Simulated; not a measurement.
**Structure search for TeSe3**

Method: DFT PBE, scalar-relativistic, plane waves, PAW. Settings: cutoff 420 eV, Γ-centred meshes spaced at most about 0.3 Å⁻¹, and about 0.25 Å⁻¹ or finer for metals (2π included), Gaussian smearing. No spin polarisation.

Formation energies are uncorrected and refer to the elements' standard structures at the same level.

Temperature and zero-point effects are left out. The comparison covers the computed candidates alone. No dispersion correction is applied, so the spacing and binding between layers, chains or molecules are poorly described (I4/mmm), and this can change margins and order among such cells. These runs have no spin–orbit coupling, which can matter for Te. The reference forms of Se and Te are held partly by dispersion forces, which this level lacks.

Invented guesses were relaxed alike, and ends that match in structure were merged. ΔE counts from the first row. Coordination counts Se atoms around Te (those within 1.25 times the shortest such distance or 1.15 times the sum of covalent radii; a plus sign parts nearer from farther groups; the shortest distance is added where it is long for a bond). The ends were matched against large subsets of the Crystallography Open Database and the Materials Project, so a missing match doesn't prove that a structure is unreported.

```
#                 reached from          type and space group  atoms  Å³/atom       coordination  ΔE (meV/atom)  gap on mesh (eV)  in databases
1                  random cell                 Cmmm (No. 65)      4     25.1               Te 6              0              0.00      no match
2          Sb3Au type (P4/mmm)              P4/mmm (No. 123)      4     25.9    Te 2 from 3.3 Å             66              0.00      no match
3  TiAl3 (D0_22) type (I4/mmm)              I4/mmm (No. 139)      4     32.3               Te 4            101              0.00      no match
4                  random cell              P6/mmm (No. 191)      4     24.2    Te 6 from 3.1 Å            258              0.00      no match
5     BiF3 (D0_3) type (Fm-3m)  BiF3 (D0_3), Fm-3m (No. 225)      4     22.2  Te 8+6 from 3.1 Å            338              0.00      no match
6    Cu3Au (L1_2) type (Pm-3m)               Pm-3m (No. 221)      4     22.3   Te 12 from 3.2 Å            484              0.00      no match
```

The lowest: Space group Cmmm (No. 65), orthorhombic, a = 5.848 Å, b = 8.286 Å, c = 4.142 Å. Te has 6 Se at 2.92–2.94 Å; around Se on a site of symmetry mmm lie 4 Se at 2.92 Å and 2 Te at 2.92 Å; around Se on a site of symmetry m2m lie 4 Se at 2.92 Å and 2 Te at 2.94 Å. Its energy over the elements is +0.13 eV/atom. A positive value: parting into the elements would lower its energy. An observed structure of this formula, if there is one, may be missing.

```
Te Se
1.0
     2.92395   -4.14323    0.00000
     2.92395    4.14323    0.00000
     0.00000    0.00000    4.14198
Te Se
1 3
Direct
  0.00000 0.00000 0.50000
  0.50000 0.50000 0.50000
  0.74847 0.25153 0.00000
  0.25153 0.74847 0.00000
```

The second: Space group P4/mmm (No. 123), tetragonal, a = 2.951 Å, c = 11.871 Å. Around Te lie 4 Te at 2.95 Å and 2 Se at 3.26 Å; Se on a site of symmetry 4mm is surrounded by 1 Se at 2.67 Å, 4 Se at 2.95 Å and 1 Te at 3.26 Å; Se on a site of symmetry 4/mmm has 2 Se at 2.67 Å and 4 Se at 2.95 Å. Counting Se atoms around Te, the first has Te 6 and the second has Te 2 from 3.3 Å. The second holds Te–Te nets (shortest 2.95 Å); in the first the shortest Te–Te distance is 4.14 Å. Cells relaxed within their symmetry can be saddle points.

```cif
data_structure
_symmetry_space_group_name_H-M 'P4/mmm'
_symmetry_Int_Tables_number 123
_cell_length_a 2.9514
_cell_length_b 2.9514
_cell_length_c 11.8714
_cell_angle_alpha 90.000
_cell_angle_beta 90.000
_cell_angle_gamma 90.000
_cell_volume 103.41
loop_
_atom_site_label
_atom_site_type_symbol
_atom_site_symmetry_multiplicity
_atom_site_Wyckoff_symbol
_atom_site_fract_x
_atom_site_fract_y
_atom_site_fract_z
_atom_site_occupancy
Te1 Te 1 a 0.00000 0.00000 0.00000 1
Se1 Se 2 g 0.00000 0.00000 0.27472 1
Se2 Se 1 b 0.00000 0.00000 0.50000 1
```

Some structure types and database cells were kept out of the candidates from the start, so a known form may be missing.
